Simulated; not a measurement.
# A free layer of EuF2

An exercise on one series of results from a longer session: the logs are not shown, and one member is left open.

Computed with an electronic-structure code (DFT PBE+U+D3(BJ), scalar-relativistic, plane waves, PAW, unless a step's input says otherwise).

## The structure to begin with

The structure is trigonal, space group P-3m1 (No. 164). Conventional cell: a = 3.913 Å, b = 3.913 Å, c = 32.000 Å, α = 90.00°, β = 90.00°, γ = 120.00°. Eu (site symmetry -3m) is surrounded by 6 F at 2.47 Å. Around F (site symmetry 3m) lie 3 Eu at 2.47 Å.

Structure file:

```xyz
3
Lattice="3.9132 0.0000 0.0000 -1.9566 3.3890 0.0000 0.0000 0.0000 32.0000" Properties=species:S:1:pos:R:3 pbc="T T T"
Eu    0.0000    0.0000   16.0000
F     0.0000    2.2593   16.9903
F     1.9566    1.1297   15.0097
```

This is the layer as relaxed in an earlier run (-10388.5122 eV a cell), gap on the mesh 2.67 eV, ionisation potential 4.70 eV, electron affinity 2.03 eV.

The first run:

The input, input.yaml:

```yaml
crystal:
  lattice:
    - [3.9914922197, 0.0, 0.0]
    - [-1.9957461099, 3.3889545699, 0.0]
    - [0.0, 0.0, 32.0]
  atoms:
    - { symbol: Eu, position: [0.0, 0.0, 0.5], spin: 7.42 }
    - { symbol: F, position: [0.3333333333, 0.6666666667, 0.5309454699] }
    - { symbol: F, position: [0.6666666667, 0.3333333333, 0.4690545301] }
  periodic: [true, true, false]
basis:
  ecutwfc: 420
kpoints:
  mp_grid: { grid: [9, 9, 1] }
  band_path:
    path:
      - [0, 0, 0]
      - [0.5, 0, 0]
      - [0.3333333333333, 0.3333333333333, 0]
      - [0, 0, 0]
    npoints: 8
hamiltonian:
  xc: pbe
  dispersion: d3bj
  hubbard: { sites: [{ species: Eu, l: f, u_eff: 6.0 }] }
scf:
  occupations: { method: gaussian, width: 0.02 }
  lower_state_search: "off"
output:
  forces: true
  stress: true
  eigenvalues: true
  populations: true
  write_density: true
  write_potential: true
  elf: true
  volumetric_format: npy
magnetization:
  spin_polarized: true
relax:
  adjacent_minimum: "off"
  f_tol: 0.01
  max_steps: 40
```

The run is started by

```bash
$ dft run input.yaml --threads 4 --pin off --max-ram 10240MiB --backend cpu --events-out ev --progress --plain --runs-dir out
```

Among the steps run: +2 % Strain along x, y held; -2 % Strain along x, y held; +5 % Strain along x, y held.

One of the session's tables, all rows but one given; the rest of the session is left out.

It belongs to the step «The sheet under strain along x, y held». 

```
strain (%)  energy (meV/cell)  thickness (Å)
        -2                6.9          2.028
         0                0.0          1.981
        +2                  ?              ?
        +5               39.4          1.872
```

**Question.** Estimate the row for strain (%) = +2.

Worked estimate for «energy (meV/cell)». A straight line through the neighbours (0, 0.0) and (5, 39.4) gives 0.0 + (39.4 − 0.0) × (2 − 0) / (5 − 0) = 15.8; a parabola fitted to 3 rows on both sides gives 6.0.

**Answer.** energy (meV/cell): 6.3; thickness (Å): 1.934. In «energy (meV/cell)» the line misses by +9.5 and the parabola by -0.3.

Caveats from the session: Other magnetic orders or occupations could lie lower; they were not searched in full. Warnings in the runs' records: xc potential rough in thin density, stress scf threshold loose.

Wall-clock times with 3 atoms in the input, where recorded: PBE+U+D3(BJ) cell relaxation, 54 s; PBE+U+D3(BJ) relaxation (3 runs), 2.7 to 3 min each. They ran on 4 threads of Intel Xeon at 2.5 GHz (Skylake/Cascade Lake). The times give a sense of scale, and aren't a controlled comparison. The hosts were shared, so the times are rough. The program was a development build.
